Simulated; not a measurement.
Theory: DFT PBE, scalar-relativistic, plane waves, PAW. Settings: cutoff 420 eV, Γ-centred meshes spaced at most about 0.3 Å⁻¹, and about 0.25 Å⁻¹ or finer for metals (2π included), Gaussian smearing. Cells run with spin keep no moment; the others have no spin polarisation.

These are static total energies at zero pressure.

Question: Order these relaxed structures of Ti₅Si₂S by energy, lowest first, with the energy over the lowest of them.
A.

```
CELL_PARAMETERS angstrom
-3.54396 3.54396 2.57337
3.54396 -3.54396 2.57337
3.54396 3.54396 -2.57337
ATOMIC_POSITIONS crystal
Ti 0.22569 0.22569 0.45137
Ti 0.77431 0.77431 0.54863
Ti 0.22569 0.77431 0.00000
Ti 0.77431 0.22569 0.00000
Ti 0.50000 0.50000 0.00000
Si 0.75000 0.25000 0.50000
Si 0.25000 0.75000 0.50000
S 0.00000 0.00000 0.00000
```

B.

```
CELL_PARAMETERS angstrom
3.31141 0.00000 0.00000
0.00000 3.31141 0.00000
0.00000 0.00000 10.99814
ATOMIC_POSITIONS crystal
Ti 0.00000 0.00000 0.50000
Ti 0.50000 0.50000 0.87858
Ti 0.00000 0.00000 0.73895
Ti 0.50000 0.50000 0.12142
Ti 0.00000 0.00000 0.26105
Si 0.50000 0.50000 0.62954
Si 0.50000 0.50000 0.37046
S 0.00000 0.00000 0.00000
```

Answer: B (0 meV/atom), A (249 meV/atom). Forms: B P4/mmm; A I4/mmm. Counting S or Si atoms around Ti (for each partner element, those within 1.25 times its shortest distance or 1.15 times the sum of covalent radii, where it is the nearest in units of that sum or under 1.3; a plus sign parts groups by distance over the sum of covalent radii; a slash parts the counts of unlike sites): B has Ti 5/8; A has Ti 2/1+4. Both come from invented guesses. The lowest form computed isn't among them: it has space group I4/mcm (No. 140), 15.0 Å³/atom and lies 252 meV/atom below the best shown.

Cells relaxed within their symmetry can be saddle points. Some structure types and database cells were kept out of the candidates from the start, so a known form may be missing.
